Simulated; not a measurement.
Free-standing sheet of SnO2 (a trial structure of the 1H type), cell area 8.271 Å²:

```
CELL_PARAMETERS angstrom
3.09037 0.00000 0.00000
-1.54518 2.67634 0.00000
0.00000 0.00000 32.00000
ATOMIC_POSITIONS crystal
Sn 0.00000 0.00000 0.50000
O 0.33333 0.66667 0.53845
O 0.33333 0.66667 0.46155
```

Theory: DFT PBE+D3(BJ), scalar-relativistic, plane waves, PAW. Plane waves to 420 eV, a k mesh through Γ of 12×12×1 on the computed 3-atom cell and Gaussian smearing (0.02 eV); no spin polarisation. No periodic images along c.

In an external field along +c, atoms held, its energy changes by -3.153 meV a cell at +0.2 V/Å and by -3.153 meV at −0.2 V/Å.

Question: What dipole and polarisability along c does the sheet have?

Answer: ΔE = −pF − αF²/2. The odd part gives p = −[ΔE(+F) − ΔE(−F)]/(2F) = 0.0000 e·Å a cell (none within the accuracy). The even part gives α = −[ΔE(+F) + ΔE(−F)]/F² = 0.1576 e·Å²/V.

Question: What thickness does that polarisability stand for?

Answer: α/(ε0·A) = 0.1576 × 180.95/8.271 = 3.45 Å. For a slab of thickness t and dielectric constant ε this equals t(1 − 1/ε), so it is the thickness over which the sheet would screen the field wholly.

Question: Predict the energy change at +0.35 V/Å.

Answer: −p·0.35 − α·0.35²/2 = -9.66 meV; the calculation gives -9.66 meV, so the response is still linear.

Cost: 4 runs of about 0.75 core-minutes in all, on AMD EPYC 9R45 (Zen 5) (shared hosts).